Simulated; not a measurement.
**Relaxing HfB**

All numbers below come from DFT PBE, scalar-relativistic, plane waves, PAW. Cutoff 420 eV, Γ-centred k mesh, Gaussian smearing, no spin polarisation in the final step.

HfB was placed on the FeB structure type (Pnma, No. 62), with Hf in place of Fe, at a guessed volume.

```
Hf B
1.0
     6.34458    0.00000    0.00000
     0.00000    3.40148    0.00000
     0.00000    0.00000    4.67963
Hf B
4 4
Direct
  0.18000 0.25000 0.12500
  0.82000 0.75000 0.87500
  0.32000 0.75000 0.62500
  0.68000 0.25000 0.37500
  0.03600 0.25000 0.61000
  0.96400 0.75000 0.39000
  0.46400 0.75000 0.11000
  0.53600 0.25000 0.89000
```

Cell and atoms relax at zero pressure; the relaxation can't lower the symmetry of the start. After a coarse first stage the cell is made exact in the group found at 0.06 Å.

Formation energies are uncorrected and refer to the elements' standard structures at the same level.

Problem. What does it relax into?

Solution. It keeps Pnma (No. 62). The result has the FeB (Hf on Fe sites) structure. Conventional cell: a = 6.539 Å, b = 3.222 Å, c = 4.946 Å. Hf is coordinated by 6 B at 2.51–2.54 Å and 1 B at 2.81 Å (next Hf at 3.09 Å); B has 2 B at 1.89 Å.

```xyz
8
Lattice="6.5387 0.0000 0.0000 0.0000 3.2225 0.0000 0.0000 0.0000 4.9456" Properties=species:S:1:pos:R:3 pbc="T T T"
Hf    1.1622    0.8056    0.6222
Hf    5.3766    2.4168    4.3234
Hf    2.1072    2.4168    3.0949
Hf    4.4315    0.8056    1.8506
B     0.1890    0.8056    2.9318
B     6.3497    2.4168    2.0137
B     3.0804    2.4168    0.4591
B     3.4584    0.8056    4.4865
```

Problem. What are its volume, energy, density and gap?

Solution. The volume per atom is 13.03 Å³, the density is 12.07 g/cm³ and the energy over the elements is -0.73 eV/atom. The gap on the 6×12×8 mesh is 0 eV (a metal).

The final run used a 6×12×8 mesh on its 8-atom cell and 0.10 eV smearing. The k mesh leaves about 4 meV/atom of noise in metals. Spin–orbit coupling is left out. A structure relaxed within its symmetry needn't be a true minimum. The steps took about 16 core-minutes in all.